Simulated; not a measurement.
## Mo₃S₄ at a changed volume: Coordination and ³³S quadrupole coupling

Cell: a structure deposited in the COD, relaxed with PBE at fixed cell and then changed (volume scaled by 1.02, ions relaxed).

Space group R-3:H (No. 148); a = 9.2609, c = 10.9521 Å, γ = 120.00°.

| site | Wyckoff | site symmetry | x | y | z |
| --- | --- | --- | --- | --- | --- |
| Mo | 18f | 1 | 0.8235 | 0.8387 | 0.3899 |
| S7 | 6c | 3. | 0.0000 | 0.0000 | 0.2212 |
| S9 | 18f | 1 | 0.9712 | 0.6849 | 0.4181 |

One atom of each set is listed; the run and its k-mesh use a cell of 14 atoms with edges of 6.47, 6.47, 6.47 Å.

All values are calculated (DFT, PBE, plane waves and PAW, scalar-relativistic, 420 eV cutoff, Γ-centred 6×6×6 k-points, Fermi–Dirac smearing 0.05 eV), not measured.

Q(³³S) = -69.40 mb.

(1) Order the S environments from the weakest to the strongest quadrupole coupling.
A. S7: 3 Mo at 2.42 Å
B. S9: 4 Mo at 2.43–2.45 Å

Results:

(1) A (2.17 MHz, η = 0.00), B (7.18 MHz, η = 0.87).

An axis of threefold or higher order runs through S7, so V_zz lies along it and η is zero.

With no gap above 0.1 eV, as in a metal, the gradients can converge slowly in k. Without spin–orbit coupling (the program notes it for Mo) the gradients can shift by some per cent, and by up to a factor of two, as the program warns.

Cost: the run behind this (14 atoms in its input) took 66 s on 4 threads of Intel Xeon Platinum 8259CL (Skylake/Cascade Lake), with a peak memory of 1.3 GiB. The command was `dft run input.yaml --threads 4 --pin off --max-ram 8192MiB --backend cpu --events-out ev --progress --plain --runs-dir out`. The host was shared with other jobs. The program was a development build.
